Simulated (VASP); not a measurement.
TcS2:

```
Tc S
1.0
     3.14170   -1.92592    0.00000
     3.14170    1.92592    0.00000
    -0.00309    0.00000    4.43045
Tc S
1 2
Direct
  0.00000 0.00000 0.00000
  0.68790 0.68790 0.28890
  0.31210 0.31210 0.71110
```

The cell comes from a database or a generator and needn't be the stable form of this composition.

Base run:

```yaml
Program: VASP 6.6.1
Functional: PBE
Potentials_or_basis: VASP PAW PBE potentials, release 64 (Tc_pv, S)
Cutoff: 520 eV
k_mesh: 6 × 6 × 4
Occupations: gaussian, width 0.05 eV
Spin: collinear spin, random start
Starting_moments: "[0.36, 0.0, 0.0] μB"
Hubbard_terms: Tc d U = 8 eV
```

Its results: band gap on the k mesh none (metal or under the smearing width); pressure 12.5 GPa; net moment 3.01 μB per cell; site moments Tc +3.71; S -0.28 μB; largest force 1.324 eV/Å.

The run is repeated on the same cell with these changes: hubbard terms from Tc d U = 8 eV to Tc d U = 6 eV; moments at the start from [0.36, 0.0, 0.0] to [0.01, 0.0, 0.0]. What comes out?

Band gap on the k mesh none (metal or under the smearing width); pressure 9.0 GPa; net moment 3.01 μB per cell; site moments Tc +3.39; S -0.19 μB; largest force 1.400 eV/Å.

Caveats: forces of over 1 eV/Å show positions far from the minimum, so gaps and moduli don't describe the material at rest.

Not every run made on this cell is shown here.

Timing: of two timed runs behind this (PBE+U single point; inputs of 3 atoms), the shorter needed 41 s of wall time and the longer 71 s, on one MPI rank of AMD EPYC 9R45 (Zen 5). Launch command: `mpirun -np 1 vasp_std > vasp.out`. The hosts were shared, so the times are rough.
